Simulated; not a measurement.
A surface is cut from this relaxed crystal of LaSi2:

Space group I4_1/amd:1 (No. 141). a = 4.331 Å, b = 4.331 Å, c = 13.911 Å, α = 90.00°, β = 90.00°, γ = 90.00°
```
atom  site  symmetry       x       y       z
  La    4a      -4m2  0.0000  0.0000  0.0000
  Si    8e      2mm.  0.0000  0.0000  0.4152
```

Miller indices refer to the conventional cell of I4_1/amd (No. 141), a = 4.331 Å, b = 4.331 Å, c = 13.911 Å, α = 90.00°, β = 90.00°, γ = 90.00°.

The (112) slab of 12 planes, 10.7 Å thick with 15 Å of vacuum as cut; outer planes Si (top) and La (bottom).

Level of theory: DFT PBE, scalar-relativistic, plane waves, PAW. Cutoff 420 eV; k points 6×5×1 on the computed 24-atom cell (Γ-centred); Gaussian smearing, width 0.10 eV; no spin polarisation. The cell repeats along c with a dipole correction in the vacuum.

The slab's inner planes relax by over 3 % too, so it holds no bulk-like region.

With the atoms at the bulk's places:

```yaml
Surface_energy_mean_of_both_faces: 1.54 J/m²
Work_function: 4.80 eV (top), 2.32 eV (bottom)
Dipole_of_the_slab_along_+c_per_cell: -0.64 e·Å
```

(1) What changes when all atoms relax?

With no bulk-like middle, the error of these values can't be bounded. The cut goes through a narrower spacing than the widest between these planes, so another termination is probably cheaper.

Spin-orbit coupling is left out, which matters for the bands of heavy elements.

Results:

(1) The energy falls by 0.164 J/m² a face, and the largest move is 0.36 Å.

```yaml
Surface_energy_mean_of_both_faces: 1.38 J/m²
Work_function: 4.87 eV (top), 2.53 eV (bottom)
Dipole_of_the_slab_along_+c_per_cell: -0.60 e·Å
```

| plane (bottom to top) | atoms | spacing to next, bulk (Å) | relaxed (Å) | change (%) |
| --- | --- | --- | --- | --- |
| 1 | La2 | 0.475 | 0.206 | -56.7 |
| 2 | Si2 | 1.852 | 1.867 | +0.8 |
| 3 | Si2 | 0.475 | 0.491 | +3.3 |
| 4 | La2 | 0.475 | 0.489 | +2.9 |
| 5 | Si2 | 1.852 | 1.806 | -2.5 |
| 6 | Si2 | 0.475 | 0.479 | +0.7 |
| 7 | La2 | 0.475 | 0.514 | +8.0 |
| 8 | Si2 | 1.852 | 1.884 | +1.7 |
| 9 | Si2 | 0.475 | 0.360 | -24.2 |
| 10 | La2 | 0.475 | 0.724 | +52.3 |
| 11 | Si2 | 1.852 | 1.432 | -22.7 |
| 12 | Si2 |  |  |  |

γ = (E_slab − N·E_bulk)/2A = 7.993 eV / (2 × 46.55 Å²) = 85.9 meV/Å² = 1.38 J/m², with N = 24 atoms. The top two spacings change in opposite senses (-22.7 and +52.3 %). The faces differ by 2.34 eV because the slab carries a dipole: a dipole layer of p per area A shifts the vacuum level by e·p/(ε0·A) = 180.95 V·Å × 0.6029 e·Å / 46.55 Å² = 2.34 eV.

The work functions follow the polarity of the cut. Electropositive La gives up charge to the Si network, so the La face has a positive outer layer and a low work function, while the Si face ends in negatively charged atoms and holds its electrons more tightly. Relaxation pulls the outer La plane almost level with the Si beneath it. This flattens the surface dipole and probably explains the rise there from 2.32 to 2.53 eV. The small rise at the Si face doesn't follow from its outer plane sinking, which alone would lower the work function, so charge redistribution or the shifts deeper down must outweigh it.

The -56.7 % at the La face is large mainly because that spacing is short; in absolute terms the outermost Si–Si spacing shrinks more. There the cut removes neighbours from the covalent Si network, and the undercoordinated atoms probably sink to strengthen their remaining bonds. Since the surface energy is a mean over two chemically different faces, it doesn't show which of them costs more.

Wall times, where recorded: PBE single point (2 runs, 6 to 24 atoms), 3.5 to 38 s each; PBE cell relaxation (6 atoms), 44 s; PBE relaxation (24 atoms), 3.6 min. They ran on 4 threads of Intel Xeon 6975P-C (Granite Rapids). Launch command: `dft run input.yaml --threads 4 --pin off --max-ram 10240MiB --backend cpu --events-out ev --progress --plain --runs-dir out`. This isn't a like-for-like benchmark. The hosts were shared, and the program was a development build.
